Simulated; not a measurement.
The calculation used DFT PBE, scalar-relativistic, plane waves, PAW. Settings: cutoff 420 eV, Γ-centred meshes spaced at most about 0.3 Å⁻¹, and about 0.25 Å⁻¹ or finer for metals (2π included), Gaussian smearing. No spin polarisation.

All energies are static (0 K, no zero-point motion).

Problem. Which of these relaxed structures of Si4BN3 is the lowest in energy?
1.

```
Si B N
1.0
    -2.18018    2.18018    4.36364
     2.18018   -2.18018    4.36364
     2.18018    2.18018   -4.36364
Si B N
4 1 3
Direct
  0.38200 0.87378 0.00000
  0.87378 0.38200 0.00000
  0.12622 0.12622 0.50822
  0.61800 0.61800 0.49178
  0.00000 0.00000 0.00000
  0.75000 0.25000 0.50000
  0.25000 0.75000 0.50000
  0.50000 0.50000 0.00000
```

2.

```
Si B N
1.0
     4.36470    0.00000    0.00000
     0.00000    4.36470    0.00000
     0.00000    0.00000    4.36470
Si B N
4 1 3
Direct
  0.74121 0.25879 0.74121
  0.74121 0.74121 0.25879
  0.25879 0.25879 0.25879
  0.25879 0.74121 0.74121
  0.00000 0.00000 0.00000
  0.50000 0.50000 0.00000
  0.50000 0.00000 0.50000
  0.00000 0.50000 0.50000
```

Solution. 2. The other, cell 1, lies 24 meV/atom higher. Forms: cell 2 P-43m; cell 1 I-42m. Both come from invented guesses. The lowest form computed isn't among them: it has space group P3m1 (No. 156), 13.5 Å³/atom and lies 80 meV/atom below the best shown.

The k mesh leaves some 4 meV/atom of noise in the energy of each metallic cell. Cells relaxed within their symmetry can be saddle points. Some types were kept out of the candidates beforehand, so the set may lack a known form.
